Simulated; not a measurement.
A trial cell of CdHg5O6, before relaxation:

```cif
data_structure
_symmetry_space_group_name_H-M 'P 1'
_symmetry_Int_Tables_number 1
_cell_length_a 3.6923
_cell_length_b 3.6923
_cell_length_c 15.6649
_cell_angle_alpha 90.000
_cell_angle_beta 90.000
_cell_angle_gamma 90.000
_cell_volume 213.56
loop_
_atom_site_label
_atom_site_type_symbol
_atom_site_fract_x
_atom_site_fract_y
_atom_site_fract_z
_atom_site_occupancy
Cd1 Cd 0.50000 0.50000 0.00000 1
Hg1 Hg 0.00000 0.00000 0.83333 1
Hg2 Hg 0.00000 0.00000 0.16667 1
Hg3 Hg 0.50000 0.50000 0.33333 1
Hg4 Hg 0.00000 0.00000 0.50000 1
Hg5 Hg 0.50000 0.50000 0.66667 1
O1 O 0.00000 0.00000 0.00000 1
O2 O 0.50000 0.50000 0.16667 1
O3 O 0.00000 0.00000 0.33333 1
O4 O 0.50000 0.50000 0.50000 1
O5 O 0.00000 0.00000 0.66667 1
O6 O 0.50000 0.50000 0.83333 1
```

Level of theory: DFT PBE, scalar-relativistic, plane waves, PAW. Cutoff 420 eV, Gaussian smearing, Γ-centred meshes. Cell and atoms relax first on a coarse mesh and then on a finer one. In between, the cell is made exact in the group found at 0.06 Å. In metals the finer mesh still leaves noise of several meV/atom or more. The steps can't lower the symmetry of their start. No spin polarisation.

A guess keeps its type if space group and coordination stay and the shape of the cell changes little (axis ratios within about 15 %, angles within 6°); the volume may change.

Question: Does it keep its structure type, or change into something else?

Answer: It keeps its type. The symmetry stays P4/mmm (No. 123). The volume per atom shrinks by 17.3 %, from 17.8 to 14.7 Å³. The shortest distance goes from 2.61 Å (Cd–O and Hg–O) to 2.40 Å (Cd–O). The ratio c/a of the conventional cell changes by a factor of 1.03. Counting neighbours within 15 % of an atom's shortest distance, the start has Cd 6, Hg 6, O 6 and the end Cd 6, Hg 6, O 6.

The last run used a 12×12×4 mesh (in the run's order of axes) for its 12-atom cell and Gaussian smearing of 0.10 eV. These runs have no spin–orbit coupling, which can matter for Hg. A later test with randomly moved atoms came back to the same energy, though modes that don't fit the test's cell weren't probed.

Wall-clock times with 12 atoms in the input, where recorded: PBE single point, 4.5 s; PBE cell relaxation (2 runs), 43 s to 2.3 min each. They ran on one thread of Intel Xeon 6975P-C (Granite Rapids). Launch command: `dft run input.yaml --threads 1 --pin off --max-ram 2560MiB --backend cpu --events-out ev --progress --plain --runs-dir out`. This isn't a like-for-like benchmark. The hosts were shared with other jobs. The program was a development build.
